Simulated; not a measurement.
A crystal relaxed with r2SCAN in a plane-wave code has space group P6_3mc (No. 186) and a = 4.001 Å, c = 13.120 Å.

```tsv
atom	site	x	y	z
Ga	2a	0.0000	0.0000	0.0004
Ga	2b	0.3333	0.6667	0.2499
Xx	2a	0.0000	0.0000	0.1870
Xx	2b	0.3333	0.6667	0.4378
```

The r2SCAN gap is direct at Γ: 0.97 eV. The HSE06 gap is direct at Γ: 1.37 eV. The PBE gap is direct at Γ: 0.47 eV. Meshes: r2SCAN 12×12×2, HSE06 6×6×2, PBE 12×12×2. r2SCAN's ε∞ is 11.3 along all three axes, to this precision.

Task: Which element is Xx?
A. Sb
B. Bi
C. N
D. As

Result: D. Xx is As: GaAs, 4H polytype. Ga has 4 As at 2.45 Å; Ga has 4 As at 2.45–2.47 Å; As has 4 Ga at 2.45 Å; As has 4 Ga at 2.45–2.47 Å.

No spin polarisation. The prototype was imposed, so other structures may be more stable.

Spin-orbit coupling is left out.

The meshes of the hybrids are coarse, so their gaps aren't converged to the digits shown.

For a response run the program warns that the ground state's bands aren't all converged, so ε∞ carries an extra error.

Timing: 7 timed runs behind this (inputs of 8 atoms) took 30 s to 3.4 min of wall time each (median 71 s), on 2 threads of AMD EPYC 7R13 (Zen 3), plus one NVIDIA H100 GPU for 3 of the runs. The hosts were shared, and the program was a development build.
